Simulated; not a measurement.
## LuAs (WC-type structure)

The computed numbers are results of PBE, scalar-relativistic (no spin polarisation) in a plane-wave PAW code at 420 eV, Γ-centred 10×10×10 mesh, 0.05 eV Gaussian smearing. The datasets are the program's generated set soft_2.

```
Lu As
1.0
     3.93566    0.00000    0.00000
    -1.96783    3.40838    0.00000
     0.00000    0.00000    3.58531
Lu As
1 1
Direct
  0.00000 0.00000 0.00000
  0.66667 0.33333 0.50000
```

This is a trial structure: such lanthanide and actinide compounds mostly take the rock-salt structure.

The geometry was relaxed with PBE and stays fixed; the gap of the first row includes a band path, the others are on their meshes. A negative pressure means that the level wants a smaller cell.

```json
{"level": "PBE", "k-mesh": "10×10×10", "gap (eV)": "metal", "P (GPa)": "0.0", "f electrons (Löwdin)": "13.99", "rough cost (core-min)": "–"}
{"level": "PBEsol", "k-mesh": "10×10×10", "gap (eV)": "metal", "P (GPa)": "-3.3", "f electrons (Löwdin)": "13.99", "rough cost (core-min)": "0.21"}
```

Problem. One more run on this cell gave a gap of zero (metallic), a pressure of -0.2 GPa. Which level was it?
A. LDA (10×10×10)
B. HSE06 (6×6×6)
C. PBE with spin–orbit coupling (10×10×10)
D. r²SCAN (10×10×10, 500 eV)

Solution. C.

Problem. One more run on this cell gave a gap of zero (metallic), a pressure of -5.8 GPa. Which level was it?
A. PBE with spin–orbit coupling (10×10×10)
B. r²SCAN (10×10×10, 500 eV)
C. HSE06 (6×6×6)
D. LDA (10×10×10)

Solution. D.

The levels offered and not asked for:
| level | k-mesh | gap (eV) | P (GPa) | f electrons (Löwdin) | rough cost (core-min) |
| --- | --- | --- | --- | --- | --- |
| HSE06 | 6×6×6 | 0.01 | 0.3 | 14.00 | 1.3 |
| r²SCAN | 10×10×10, 500 eV | metal | -1.0 | 13.99 | 0.5 |

**Why the levels differ.**

To first order a pressure P at this geometry moves the equilibrium volume by ΔV/V ≈ P/B0, with B0 = 73 GPa from PBE's equation of state: PBE with spin–orbit coupling −0.23/73.3 = −0.3 %, about 24.0 Å³/atom; r²SCAN −1.02/73.3 = −1.4 %, about 23.7 Å³/atom; PBEsol −3.30/73.3 = −4.5 %, about 23.0 Å³/atom; LDA −5.81/73.3 = −7.9 %, about 22.1 Å³/atom; HSE06 0.34/73.3 = +0.5 %, about 24.2 Å³/atom (from 24.05). These are estimates, not relaxations, and those over 6 % overshoot where the cell shrinks, since it stiffens.

The pressures rise from LDA over PBEsol to PBE. The gradient terms favour an uneven density and so weaken the binding; PBEsol's are smaller than PBE's, and LDA has none.

Gaps under 0.15 eV aren't resolved from a metal at this smearing.

A gap on the mesh alone may close between its points.

The hybrid's mesh is coarser. The hybrid's pressure is less tightly converged. Pressures are a third of the stress tensor's trace; costs are rough, on shared cores (Arm Neoverse V2).
